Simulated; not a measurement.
An input:

```yaml
crystal:
  lattice:
    - [0.0, 2.3680617045, 2.3680617045]
    - [2.3680617045, 0.0, 2.3680617045]
    - [2.3680617045, 2.3680617045, 0.0]
  atoms:
    - { symbol: Ce, position: [0.0, 0.0, 0.0], spin: 1.0 }
hamiltonian:
  xc: pbe
  pseudopotentials:
    kind: paw
    paw:
      Ce: "pseudopotentials/Ce.paw"
basis:
  ecutwfc: 420
  fft_grid_basis: typed
kpoints:
  mp_grid: { grid: [11, 11, 11], shift: [0, 0, 0] }
magnetization:
  spin_polarized: true
scf:
  occupations: { method: methfessel_paxton, width: 0.01 }
  lower_state_search: "off"
output:
  stress: true
```

Terminal output

```
band count auto-derived: 16, from the close of a first SCF at 11 (N_el = 12.0; filled up to band 6; 11 by the electrons, moments and atoms)
Engine: dft, x86_64-unknown-linux-gnu
Pseudopotentials: kind: paw
Pseudopotential: Ce, paw, valence charge 12, recommended cutoff 420 eV (normal) 
Functional definition: PBE
  parameter kappa = 0.804
  parameter beta = 0.06672455060314922
  exchange = pbe_x(kappa = kappa, mu = beta*pi^2/3)
  correlation = pbe_c(beta = beta)
Crystal: 1 atoms, lattice volume = 26.559 Å³
Basis set: ecut = 420 eV, 531 PW (Γ)
Bands: 11, of which v1, the nominal top of the filled ones, is band 6 counted from 1 (5 counted from 0)
Symmetry: 48 space group operations
Space group: Fm-3m (ITA 225), of the structure as read, at distance tolerance 3.0e-5 Å
Magnetic group: BNS 225.116 (UNI 1618), of the structure as read, at distance tolerance 3.0e-5 Å
k-points: 56 of 1331
Non-local potential: Ce, projectors of the file, l = 0: 3, l = 1: 2, l = 2: 2, l = 3: 3
PAW form: soft (Blöchl's): semilocal exchange-correlation on the pseudo side does not see the compensation charge
PAW one-centre angular grid: Ce, 590 points (default); XC on 64 Gauss nodes
Initial density: superposition of atomic densities (chi_scale 0.1, normalization cell)
Starting moments: Σ|m| = 1 μB on 1 of 1 site
Initial wavefunctions: pseudopotential atomic-orbital guess
Functional: x = pbe(κ = 0.804, μ = 0.2195149727645171), c = pbe(β = 0.06672455060314922)
SCF iter   1: F=—  HF=-6579.365105 eV  |F-HF|=—  |Δ(HF+E_count)|=         —  Δρ=1.37e-1 (↑1.37e-1 ↓1.26e-1)  dr2=1.14e1  dr2_m=1.94e-1  M=0.154 μB ∫|m|=0.155 μB  β_m=0.30  ethr=3.10e-3  ⟨swp⟩=5.5  Hψ=6749  notcnv=0
SCF iter   2: F=—  HF=-6575.573716 eV  |F-HF|=—  |Δ(HF+E_count)|=    3.79e0  S|Δr|=    0.00e0  Δρ=5.31e-2 (↑4.03e-2 ↓5.31e-2)  dr2=3.21e-1  dr2_m=8.39e-2  M=0.195 μB ∫|m|=0.195 μB  β_m=0.30  ethr=3.10e-3  ⟨swp⟩=5.2  Hψ=4411  notcnv=0  defer=119
SCF iter   3: F=—  HF=-6575.558646 eV  |F-HF|=—  |Δ(HF+E_count)|=   1.51e-2  S|Δr|=    0.00e0  Δρ=3.28e-2 (↑2.47e-2 ↓3.28e-2)  dr2=1.88e-1  dr2_m=4.32e-2  M=0.186 μB ∫|m|=0.186 μB  β_m=0.30  ethr=2.67e-3  ⟨swp⟩=3.9  Hψ=2348  notcnv=0  defer=115
SCF iter   4: F=—  HF=-6575.792102 eV  |F-HF|=—  |Δ(HF+E_count)|=   2.33e-1  S|Δr|=    0.00e0  Δρ=4.23e-2 (↑4.23e-2 ↓3.36e-2)  dr2=1.23e0  dr2_m=3.22e-2  M=0.093 μB ∫|m|=0.093 μB  β_m=0.30  ethr=1.57e-3  ⟨swp⟩=4.6  Hψ=3659  notcnv=0  defer=102
SCF iter   5: F=—  HF=-6575.756982 eV  |F-HF|=—  |Δ(HF+E_count)|=   3.51e-2  S|Δr|=    0.00e0  Δρ=4.72e-2 (↑4.72e-2 ↓3.65e-2)  dr2=1.54e0  dr2_m=1.58e-2  M=0.221 μB ∫|m|=0.221 μB  β_m=0.30  ethr=1.57e-3  ⟨swp⟩=5.9  Hψ=4712  notcnv=0  defer=119
SCF iter   6: F=—  HF=-6575.681629 eV  |F-HF|=—  |Δ(HF+E_count)|=   7.54e-2  S|Δr|=    0.00e0  Δρ=2.95e-2 (↑2.95e-2 ↓2.06e-2)  dr2=5.47e-1  dr2_m=1.73e-2  M=0.037 μB ∫|m|=0.037 μB  β_m=0.30  ethr=1.57e-3  ⟨swp⟩=4.9  Hψ=4108  notcnv=0  defer=103
...
SCF iter   7: F=-6575.601405 eV  HF=-6575.601405 eV  |F-HF|=1.32e-9  |Δ(HF+E_count)|=   1.74e-8  S|Δr|=    0.00e0  Δρ=1.38e-6 (↑1.29e-6 ↓1.38e-6)  dr2=1.59e-9  dr2_m=2.60e-12  M=-0.000 μB ∫|m|=0.000 μB  ethr=2.71e-12  ⟨swp⟩=1.1  Hψ=5354  notcnv=0
WARN: the starting moments were not kept: the SCF closed with an absolute magnetisation of 1.8e-6 μB, where they sum to 1 μB in size (1 site). That is at most 0.1 of that sum. Measured as dr2_m measures the in/out step, that magnetisation stands 6.4e-13 eV from none, at or under the dr2_threshold of 1.0e-7 eV: it is no larger than a step whose dr2_m would equal this threshold. The system may hold no moment; this SCF shows only that its start led to no more than that. This SCF took its magnetisation from the state that an earlier stage of the run handed on, and the starting moments (crystal.atoms[].spin, magnetization.per_species, magnetization.initial_magnetization, or on a non-collinear deck that types none of these the spinor_matrix: blocks that start its atoms; where the total moment is fixed, keep their sum and leave initial_magnetization as it is) reach it only through that state. Under a hybrid functional, moments that its semilocal warm-up loses can be held through it (magnetization.spin_locking: {lock_spins: true, release_at_the_exchange_loop: true}, refused in a deck that types no crystal.atoms[].spin or magnetization.per_species, and beside md: or magnetic_configurations:, beside output.atomic_orbital_hamiltonian at one k-point under exchange of full range, and beside output.current_voltage). To try another start, change the starting moments or, where the run itself opened from a saved state (the deck's checkpoint.read, a session's seed or a resume), run it without that state.
SCF 2 converged in 7 iterations: F = -6575.601405 eV  dr2 = 1.59e-9
this state was not tested for a lower state beside it, because cold or Methfessel-Paxton smearing, or corrected tetrahedra, fill the levels in a way that the test cannot read (fill_not_monotonic; see scf.lower_state_search)
SCF converged after 23 iterations (16 of them on 11 bands)
Magnetization: -0.0000 μB (6.0000 up, 6.0000 down)
Absolute magnetization: 0.0000 μB (∫|ρ↑−ρ↓|, with the PAW one-centre terms)
Spin contamination: 0.0000 ħ² per cell (⟨S²⟩ above its minimum at these occupations)
Per-site moments (μB) at R_I (Å): [(-7.551131783208578e-7, 1.3814398038541027)]
Free energy (F): -6575.601405 eV
Harris-Foulkes:  -6575.601405 eV  (|F-HF|=1.32e-9)
Internal energy: -6575.601378 eV  (E = F + TS)
E sigma→0 (E₀):  -6575.601398 eV
Entropy (-TS):   -0.000026 eV (-0.026 meV/atom)
Fermi energy:    16.246601 eV
--- Per-component energies (eV) ---
  E_band       = 20.218879
  E_kinetic    = 374.227978
  E_local      = -305.052048  (includes V_loc(G=0)·N_el)
  E_nonlocal   = -41.688195
  E_hartree    = 103.424952
  E_xc         = -224.391678
  E_vxc        = -249.524535  (∫ρ·V_xc dr)
  E_paw        = -5478.460203  (= ΣΔE_a)
  E_vpaw       = 35.405162  (= ΣTr[D̂ρ^β])
  E_aug_tail   = 0.000000  (compensation charges beyond the density's cutoff)
  E_ewald      = -1003.662185
  E_smearing   = -0.000026  (= −TS)
  E_closure    = 0.000000  (closes the sum)
  Σ components = -6575.601405   (vs F -6575.601405, Δ=0.00e0)
--- Stress (GPa, compression-positive) ---
       -0.047687      -0.000000       0.000000
       -0.000000      -0.047687       0.000000
       -0.000000       0.000000      -0.047687
  P = ⅓ Tr σ = -0.0477 GPa (-0.477 kbar)
--- Band table (eV; the first three rows and the last of 112) ---
  k-point 0 ↑: bands = ["-18.4413", "0.3621", "0.3621", "0.3621", "13.4315", "16.0913", "16.6760", "16.6760", "16.6760", "17.4281", "17.4281", "17.4281", "18.0179", "18.0179", "18.0179", "21.4153"]
  k-point 1 ↑: bands = ["-18.4026", "0.0922", "0.3323", "0.3323", "13.7930", "15.9990", "16.6439", "16.6899", "16.6899", "17.2445", "17.2445", "17.4299", "18.0200", "18.3334", "18.3334", "21.2732"]
  k-point 2 ↑: bands = ["-18.2967", "-0.5797", "0.2535", "0.2535", "14.5027", "15.9753", "16.5554", "16.7319", "16.7319", "17.0387", "17.0387", "17.4348", "18.1257", "18.7143", "18.7143", "21.2067"]
  k-point 55 ↓: bands = ["-17.7507", "-1.6173", "-1.4755", "-0.6789", "15.0501", "16.2447", "16.4998", "16.5449", "16.9497", "16.9921", "17.1872", "17.3241", "17.7195", "18.4451", "20.7165", "24.7606"]
```

Launched by

```sh
dft run input.yaml --threads 1 --pin off --max-ram 3584MiB --backend cpu --events-out ev --progress --plain --runs-dir out
```

On 1 thread of Intel(R) Xeon(R) Platinum 8259CL CPU @ 2.50GHz (Skylake/Cascade Lake) (shared host) this took about 12 s of wall time and 12 s of CPU time.

With an open f shell the SCF can settle in more than one state.
